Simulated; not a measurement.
# What settings do to one calculation: Se started on a F site next to a F vacancy in cubic perovskite KZnF3, 39 atoms, charge +2

unnamed code (PAW, plane waves), atoms fixed. The base input:

```yaml
crystal:
  lattice:
    - [8.104526, 0.000000, 0.000000]
    - [0.000000, 8.104526, 0.000000]
    - [0.000000, 0.000000, 8.104526]
  atoms:
    - { symbol: K, position: [0.998358, 0.001571, 0.000529] }
    - { symbol: K, position: [0.001275, 0.999894, 0.499816] }
    - { symbol: K, position: [0.001860, 0.495394, 0.999993] }
    - { symbol: K, position: [0.001218, 0.501772, 0.503345] }
    - { symbol: K, position: [0.496021, 0.997980, 0.999316] }
    - { symbol: K, position: [0.498551, 0.005338, 0.499692] }
    - { symbol: K, position: [0.499309, 0.503280, 0.000138] }
    - { symbol: K, position: [0.503566, 0.501549, 0.499914] }
    - { symbol: Zn, position: [0.249629, 0.245276, 0.248983] }
    - { symbol: Zn, position: [0.250021, 0.250464, 0.750478] }
    - { symbol: Zn, position: [0.250145, 0.747783, 0.250276] }
    - { symbol: Zn, position: [0.248742, 0.749040, 0.751193] }
    - { symbol: Zn, position: [0.748511, 0.249558, 0.249782] }
    - { symbol: Zn, position: [0.750260, 0.254730, 0.749381] }
    - { symbol: Zn, position: [0.752314, 0.750735, 0.251746] }
    - { symbol: Zn, position: [0.749573, 0.752926, 0.748570] }
    - { symbol: F, position: [0.254403, 0.254089, 0.003620] }
    - { symbol: F, position: [0.251513, 0.748291, 0.001500] }
    - { symbol: F, position: [0.249979, 0.747465, 0.499403] }
    - { symbol: F, position: [0.750061, 0.250234, 0.997625] }
    - { symbol: F, position: [0.749986, 0.251035, 0.500468] }
    - { symbol: F, position: [0.750962, 0.750903, 0.995407] }
    - { symbol: F, position: [0.754067, 0.747787, 0.498823] }
    - { symbol: F, position: [0.997888, 0.254199, 0.750074] }
    - { symbol: F, position: [0.004731, 0.750376, 0.247526] }
    - { symbol: F, position: [0.001462, 0.752432, 0.749583] }
    - { symbol: F, position: [0.502606, 0.250084, 0.252605] }
    - { symbol: F, position: [0.498799, 0.247873, 0.753357] }
    - { symbol: F, position: [0.497028, 0.749855, 0.251505] }
    - { symbol: F, position: [0.496299, 0.751452, 0.748629] }
    - { symbol: F, position: [0.253955, 0.998958, 0.251276] }
    - { symbol: F, position: [0.253540, 0.000492, 0.752255] }
    - { symbol: F, position: [0.250557, 0.500529, 0.248812] }
    - { symbol: F, position: [0.253275, 0.499347, 0.750841] }
    - { symbol: F, position: [0.750832, 0.999964, 0.252018] }
    - { symbol: F, position: [0.750203, 0.000538, 0.746548] }
    - { symbol: F, position: [0.750182, 0.498641, 0.253884] }
    - { symbol: F, position: [0.748867, 0.498269, 0.750625] }
    - { symbol: Se, position: [0.252851, 0.246770, 0.495644] }
  symmetry: { detect: false }
kpoints:
  mp_grid: { grid: [1, 1, 1], shift: [0.25, 0.25, 0.25] }
hamiltonian:
  xc: pbesol
total_charge: 2
scf:
  occupations: { method: fermi_dirac, width: 0.01 }
output:
  forces: true
  eigenvalues: true
  populations: true
  charged_corrections: { epsilon: 8 }
  eigenstates: { kpoints: [[0.25, 0.25, 0.25]], e_range: [-6.0, 6.0], localisation: true }
  write_density: true
  write_potential: true
  elf: true
  volumetric_format: npy
```

Command:

```sh
dft run in.yaml --threads 8 --pin off --max-ram 13300MiB --runs-dir r --events-out ev --progress --plain
```

It converged in 23 iterations and 14 s of wall time on 8 threads of an EPYC 7R43 processor, on a host shared with other runs; peak host memory 1.2 GiB; largest force component 6.25 eV/Å. The cutoff was the default, 420 eV. The base isn't a converged reference: it has few k points, and its atoms are unrelaxed. Each run below changes the keys shown and caps the iterations.

```tsv
run	changed	ending	iterations	free energy less the base (meV per atom)	rms change of forces (eV/Å)	change of pressure (GPa)	wall time (s, shared host)
1	accuracy low (cutoff and grids as in the base), xc revpbe, max_iter 70	converged	23	other zero	0.083	–	9.5 CPU
2	n_extra_bands 60, mixing algorithm broyden, max_iter 80	converged	21	0.0	0.000	–	8.8 CPU
3	initial_magnetization 8, ecutwfc 650 eV, max_iter 80	converged	24	-11.6	0.084	–	35 CPU
4	mixing beta 0.1, max_iter 100	converged	26	0.0	0.000	–	11 CPU
5	n_extra_bands 4, ecutrho_ratio 3, ecutwfc 120 eV, max_iter 100	converged	44	55155.1	2.112	–	5.7 CPU
6	initial_magnetization 2, max_iter 90	converged	25	-7.3	0.084	–	14 CPU
```

«Other zero»: another functional, charge or dispersion term moves the zero of energy, so the difference says nothing of accuracy.

Question: Which changes leave the result alone, and which of the same physical model moves the forces most?

Answer: The forces move by under 0.002 eV/Å in runs 2, 4. Run 5 (n_extra_bands 4, ecutrho_ratio 3, ecutwfc 120 eV, max_iter 100) moves them most among the runs with the same functional, charge and dispersion term, by 2.112 eV/Å.
